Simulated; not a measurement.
Level of theory: DFT PBE, scalar-relativistic, plane waves, PAW. All cells share a 420 eV cutoff and Γ-centred k meshes spaced at most about 0.3 Å⁻¹ (about 0.25 or finer for metals, 2π included). No spin polarisation.

Temperature and zero-point effects are left out.

**Question.** Order these relaxed structures of ScTa3 by energy, lowest first, with the energy over the lowest of them.
A.

```
Sc Ta
1.0
     0.00000    3.36601    3.36601
     3.36601    0.00000    3.36601
     3.36601    3.36601    0.00000
Sc Ta
1 3
Direct
  0.00000 0.00000 0.00000
  0.50000 0.50000 0.50000
  0.25000 0.25000 0.25000
  0.75000 0.75000 0.75000
```

B.

```
Sc Ta
1.0
    -2.05920    2.05920    4.56004
     2.05920   -2.05920    4.56004
     2.05920    2.05920   -4.56004
Sc Ta
1 3
Direct
  0.00000 0.00000 0.00000
  0.50000 0.50000 0.00000
  0.25000 0.75000 0.50000
  0.75000 0.25000 0.50000
```

**Answer.** A (0 meV/atom), B (76 meV/atom). Forms: A BiF3 (D0_3) type, Fm-3m; B TiAl3 (D0_22) type, I4/mmm. Counting all near atoms (those within 1.25 times the shortest distance at each site; a plus sign parts nearer from farther groups): A has Sc 8+6, Ta 8+6; B has Sc 12, Ta 12. Both come from invented guesses. Even the lowest of the cells shown lies +0.21 eV/atom against the elements.

Spin–orbit coupling, which can matter for Ta, is left out. Cells relaxed within their symmetry can be saddle points. Some structure types and database cells were kept out of the candidates from the start, so a known form may be missing.
